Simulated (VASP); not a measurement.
The system is TiP.

```
Ti P
1.0
     0.00000    2.77530    2.77530
     2.77530    0.00000    2.77530
     2.77530    2.77530    0.00000
Ti P
1 1
Direct
  0.50000 0.50000 0.50000
  0.25000 0.25000 0.25000
```

The cell was built by a generator and needn't be a form met in nature.

| Property | Result |
| --- | --- |
| Program | VASP 6.6.1 |
| Task | relaxation of cell and atoms |
| Functional | PBEsol |
| Potentials or basis | VASP PAW PBE potentials, release 64 (Ti_sv, P) |
| Cutoff | 600 eV |
| k mesh | 8 × 8 × 8 |
| Occupations | gaussian, width 0.05 eV |
| Spin | no spin polarisation |

At the start: pressure -2.8 GPa; volume 21.38 Å³/atom.

Q: Where does the relaxation end?

A: Over 3 steps the energy falls by 6.2 meV/atom and the volume is 20.69 Å³/atom (-3.2 %); space group F-43m (No. 216, to 0.05 Å).

Step by step:
```tsv
step	energy change (eV)	largest force (eV/Å)	pressure (GPa)	volume (Å³)
1	0.0000	0.0000	-2.82	42.75
2	-0.0062	0.0000	2.19	40.46
3	-0.0124	0.0000	0.01	41.39
```

Final structure:
```cif
data_structure
_symmetry_space_group_name_H-M 'P 1'
_symmetry_Int_Tables_number 1
_cell_length_a 3.8827
_cell_length_b 3.8827
_cell_length_c 3.8827
_cell_angle_alpha 60.000
_cell_angle_beta 60.000
_cell_angle_gamma 60.000
_cell_volume 41.39
loop_
_atom_site_label
_atom_site_type_symbol
_atom_site_fract_x
_atom_site_fract_y
_atom_site_fract_z
_atom_site_occupancy
Ti1 Ti 0.50000 0.50000 0.50000 1
P1 P 0.25000 0.25000 0.25000 1
```

Caveat: the PAW data sets were made with another functional, which shifts forces and pressure a little.

Timing: the PBEsol cell relaxation behind this (2 atoms in its input) needed 54 s of wall time on one MPI rank of Intel Xeon Platinum 8175M (Skylake/Cascade Lake). The command was `mpirun -np 1 vasp_std > vasp.out`. The host was shared with other jobs, which can slow a run.
